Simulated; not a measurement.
Theory: DFT PBE, scalar-relativistic, plane waves, PAW, and for the lanthanide a 4f-in-core norm-conserving potential. Several structures of Ho2Sb2N from a search were relaxed, and the powder pattern of one of them was computed from 10° to 70° in 2θ (λ = 1.5406 Å).

Cu Kα1 powder pattern (kinematic, no thermal factors).
2θ (°) (relative intensity): 12.80 (100), 17.85 (19), 18.41 (17), 25.75 (1), 28.49 (40), 29.22 (33), 30.38 (36), 33.25 (69), 36.15 (16), 37.32 (22), 37.98 (14), 39.06 (39), 39.97 (60), 40.51 (4), 40.87 (2), 41.66 (4), 46.94 (8), 48.39 (9), 49.93 (27), 50.61 (2), 52.94 (8), 55.48 (7), 56.25 (11), 56.63 (9), 57.37 (5), 58.31 (4), 58.97 (1), 59.87 (2), 60.07 (2), 60.65 (5), 62.66 (24), 64.60 (8), 64.74 (6), 64.98 (7), 66.23 (15), 66.58 (3), 67.75 (1), 68.78 (6), 68.85 (3), 69.05 (5), 69.72 (3), 69.80 (7)

Problem. Which structure gives it?
A.

```
Ho Sb N
1.0
    -1.67169    3.89403    4.46493
     1.67169   -3.89403    4.46493
     1.67169    3.89403   -4.46493
Ho Sb N
2 2 1
Direct
  0.79939 0.50000 0.29939
  0.20061 0.50000 0.70061
  0.32816 0.82816 0.50000
  0.67184 0.17184 0.50000
  0.00000 0.00000 0.00000
```

B.

```
Ho Sb N
1.0
     3.24818    0.00000    0.00000
     0.00000    4.96494    4.81453
     0.00000   -4.96494    4.81453
Ho Sb N
2 2 1
Direct
  0.50000 0.40136 0.09009
  0.50000 0.09009 0.40136
  0.00000 0.10458 0.80119
  0.00000 0.80119 0.10458
  0.00000 0.27599 0.27599
```

C.

```
Ho Sb N
1.0
     3.45534    0.00000    0.00000
    -1.72767    2.99241    0.00000
     0.00000    0.00000   11.65409
Ho Sb N
2 2 1
Cartesian
  0.0000 1.9949 4.4931
  1.7277 0.9975 7.1610
  0.0000 1.9949 9.7145
  1.7277 0.9975 1.9396
  0.0000 0.0000 5.8270
```

Solution. B. Its strongest line, at 2θ = 12.80°, has d = λ/(2 sin θ) = 6.913 Å and is the (0 1 1) reflection of the conventional Amm2 cell with a = 3.248 Å, b = 9.930 Å, c = 9.629 Å. The others have their strongest lines at 33.6° (P-3m1); 36.8° (Immm). In energy it lies 163 meV/atom above the lowest of those shown.

These are computed cells and needn't be stable.

The lanthanide is trivalent by construction, without f bands, f moments or other valences.

Run times: 3 of the runs behind this (PBE cell relaxation; inputs of 5 atoms) took 4.2 to 12 min of wall time each, on one thread of Arm Neoverse V1. Launch command: `dft run input.yaml --threads 1 --pin off --max-ram 2816MiB --backend cpu --events-out ev --progress --plain --runs-dir out`. The hosts were shared, so the times are rough. The program was a development build.
